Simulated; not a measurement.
**LaB2C2, relaxation**

Run with:

```bash
dft run input.yaml --threads 2 --pin off --max-ram 3584MiB --backend cpu --events-out ev --progress --plain --runs-dir out
```

input.yaml:

```yaml
crystal:
  lattice:
    - [5.49309, 0.0, 0.0]
    - [0.0, 5.49309, 0.0]
    - [0.0, 0.0, 3.681345]
  atoms:
    - { symbol: C, position: [0.1626, 0.6626, 0.5] }
    - { symbol: C, position: [0.3374, 0.1626, 0.5] }
    - { symbol: C, position: [0.8374, 0.3374, 0.5] }
    - { symbol: C, position: [0.6626, 0.8374, 0.5] }
    - { symbol: B, position: [0.3622, 0.8622, 0.5] }
    - { symbol: B, position: [0.1378, 0.3622, 0.5] }
    - { symbol: B, position: [0.6378, 0.1378, 0.5] }
    - { symbol: B, position: [0.8622, 0.6378, 0.5] }
    - { symbol: La, position: [0.0, 0.0, 0.0] }
    - { symbol: La, position: [0.5, 0.5, 0.0] }
  symmetry: { tolerance: 0.0003 }
kpoints:
  mp_grid: { grid: [5, 5, 8], shift: [0, 0, 0] }
magnetization:
  spin_polarized: false
scf:
  occupations: { method: fermi_dirac }
  lower_state_search: "off"
hamiltonian:
  pseudopotentials: { kind: paw }
  xc: pbe
basis:
  ecutwfc: 420
  fft_grid_basis: typed
relax:
  max_steps: 80
  cell: { p_target: 0.0 }
output:
  forces: true
  stress: true
  eigenvalues: true
  bader: true
  populations: true
  elf: true
  write_potential: true
  volumetric_format: npy
  dos:
    e_range: [-12, 8]
    de: 0.05
    projected: { site_lists: { B: [B], C: [C], La: [La] } }
checkpoint:
  read: saved_state
```

Origin of the cell: a known structure type with other elements, at an estimated volume, so it need not be a known compound.

The smearing width isn't typed, so it takes its default of 0.1 eV.

The saved state is a converged single point of the same cell.

Steps («new basis» is an SCF on plane waves selected anew at the same cell):

| step | ΔF (meV/atom) | max force component (eV/Å) | P (GPa) | volume (Å³) | SCF iterations | step was |
| --- | --- | --- | --- | --- | --- | --- |
| 1 | 0.0 | 0.511 | 2.05 | 111.08 | 6 | accepted |
| 2 | -40.5 | 0.227 | -1.60 | 115.29 | 6 | accepted |
| 3 | -50.5 | 0.032 | -0.94 | 116.54 | 6 | accepted |
| 4 | -50.8 | 0.021 | -0.27 | 116.30 | 4 | accepted |
| 5 | -50.8 | 0.013 | -0.03 | 116.14 | 5 | accepted |
| 6 | -50.8 | 0.012 | 0.01 | 116.09 | 5 | accepted |
| 7 | -50.8 | 0.021 | -0.01 | 116.10 | 5 | rejected |
| 8 | -50.8 | 0.000 | 0.00 | 116.09 | 6 | accepted |
| 9 | -52.8 | 0.001 | 0.18 | 116.09 | 7 | new basis |
| 10 | -52.8 | 0.001 | 0.00 | 116.33 | 4 | accepted |
| 11 | -52.8 | 0.001 | 0.00 | 116.33 | 5 | new basis |

Step 1, with forces in eV/Å:

```xyz
10
Lattice="5.493 0.000 0.000 0.000 5.493 0.000 0.000 0.000 3.681" Properties=species:S:1:pos:R:3:forces:R:3 pbc="T T T" step=1
C     0.893    3.640    1.841   -0.511   -0.511    0.000
C     1.853    0.893    1.841    0.511   -0.511    0.000
C     4.600    1.853    1.841    0.511    0.511    0.000
C     3.640    4.600    1.841   -0.511    0.511    0.000
B     1.990    4.736    1.841    0.343    0.343    0.000
B     0.757    1.990    1.841   -0.343    0.343    0.000
B     3.503    0.757    1.841   -0.343   -0.343    0.000
B     4.736    3.503    1.841    0.343   -0.343    0.000
La    0.000    0.000    0.000    0.000    0.000    0.000
La    2.747    2.747    0.000    0.000    0.000    0.000
```

Step 2, with forces in eV/Å:

```xyz
10
Lattice="5.465 0.000 0.000 0.000 5.465 0.000 0.000 0.000 3.861" Properties=species:S:1:pos:R:3:forces:R:3 pbc="T T T" step=2
C     0.883    3.615    1.930   -0.227   -0.227    0.000
C     1.849    0.883    1.930    0.227   -0.227    0.000
C     4.582    1.849    1.930    0.227    0.227    0.000
C     3.615    4.582    1.930   -0.227    0.227    0.000
B     1.979    4.711    1.930    0.133    0.133    0.000
B     0.754    1.979    1.930   -0.133    0.133    0.000
B     3.486    0.754    1.930   -0.133   -0.133    0.000
B     4.711    3.486    1.930    0.133   -0.133    0.000
La    0.000    0.000    0.000    0.000    0.000    0.000
La    2.732    2.732    0.000    0.000    0.000    0.000
```

Step 3, with forces in eV/Å:

```xyz
10
Lattice="5.416 0.000 0.000 0.000 5.416 0.000 0.000 0.000 3.973" Properties=species:S:1:pos:R:3:forces:R:3 pbc="T T T" step=3
C     0.871    3.579    1.986   -0.022   -0.022    0.000
C     1.838    0.871    1.986    0.022   -0.022    0.000
C     4.546    1.838    1.986    0.022    0.022    0.000
C     3.579    4.546    1.986   -0.022    0.022    0.000
B     1.960    4.668    1.986    0.032    0.032    0.000
B     0.749    1.960    1.986   -0.032    0.032    0.000
B     3.457    0.749    1.986   -0.032   -0.032    0.000
B     4.668    3.457    1.986    0.032   -0.032    0.000
La    0.000    0.000    0.000    0.000    0.000    0.000
La    2.708    2.708    0.000    0.000    0.000    0.000
```

Step 4, with forces in eV/Å:

```xyz
10
Lattice="5.405 0.000 0.000 0.000 5.405 0.000 0.000 0.000 3.980" Properties=species:S:1:pos:R:3:forces:R:3 pbc="T T T" step=4
C     0.869    3.571    1.990   -0.002   -0.002    0.000
C     1.834    0.869    1.990    0.002   -0.002    0.000
C     4.537    1.834    1.990    0.002    0.002    0.000
C     3.571    4.537    1.990   -0.002    0.002    0.000
B     1.956    4.658    1.990    0.021    0.021    0.000
B     0.747    1.956    1.990   -0.021    0.021    0.000
B     3.450    0.747    1.990   -0.021   -0.021    0.000
B     4.658    3.450    1.990    0.021   -0.021    0.000
La    0.000    0.000    0.000    0.000    0.000    0.000
La    2.703    2.703    0.000    0.000    0.000    0.000
```

Step 9, with forces in eV/Å:

```xyz
10
Lattice="5.403 0.000 0.000 0.000 5.403 0.000 0.000 0.000 3.977" Properties=species:S:1:pos:R:3:forces:R:3 pbc="T T T" step=9
C     0.869    3.570    1.989    0.001    0.001    0.000
C     1.832    0.869    1.989   -0.001    0.001    0.000
C     4.534    1.832    1.989   -0.001   -0.001    0.000
C     3.570    4.534    1.989    0.001   -0.001    0.000
B     1.956    4.657    1.989    0.000    0.000    0.000
B     0.745    1.956    1.989    0.000    0.000    0.000
B     3.447    0.745    1.989    0.000    0.000    0.000
B     4.657    3.447    1.989    0.000    0.000    0.000
La    0.000    0.000    0.000    0.000    0.000    0.000
La    2.701    2.701    0.000    0.000    0.000    0.000
```

Step 11, with forces in eV/Å:

```xyz
10
Lattice="5.402 0.000 0.000 0.000 5.402 0.000 0.000 0.000 3.986" Properties=species:S:1:pos:R:3:forces:R:3 pbc="T T T" step=11
C     0.869    3.570    1.993   -0.001   -0.001    0.000
C     1.832    0.869    1.993    0.001   -0.001    0.000
C     4.533    1.832    1.993    0.001    0.001    0.000
C     3.570    4.533    1.993   -0.001    0.001    0.000
B     1.955    4.656    1.993    0.001    0.001    0.000
B     0.746    1.955    1.993   -0.001    0.001    0.000
B     3.446    0.746    1.993   -0.001   -0.001    0.000
B     4.656    3.446    1.993    0.001   -0.001    0.000
La    0.000    0.000    0.000    0.000    0.000    0.000
La    2.701    2.701    0.000    0.000    0.000    0.000
```

```yaml
Free_energy_lowered_by: 52.8 meV/atom
Volume_change: 4.72 %
Final_pressure: 0.00 GPa
Relaxation_steps_listed: 11
```

Caveats: no spin-orbit coupling, though heavy elements are present; the relaxation held the start's symmetry, so the end may be a saddle point.

Time: 110 s on 2 threads of Arm Neoverse V2 (shared host), peak memory 0.47 GiB, from a saved density.
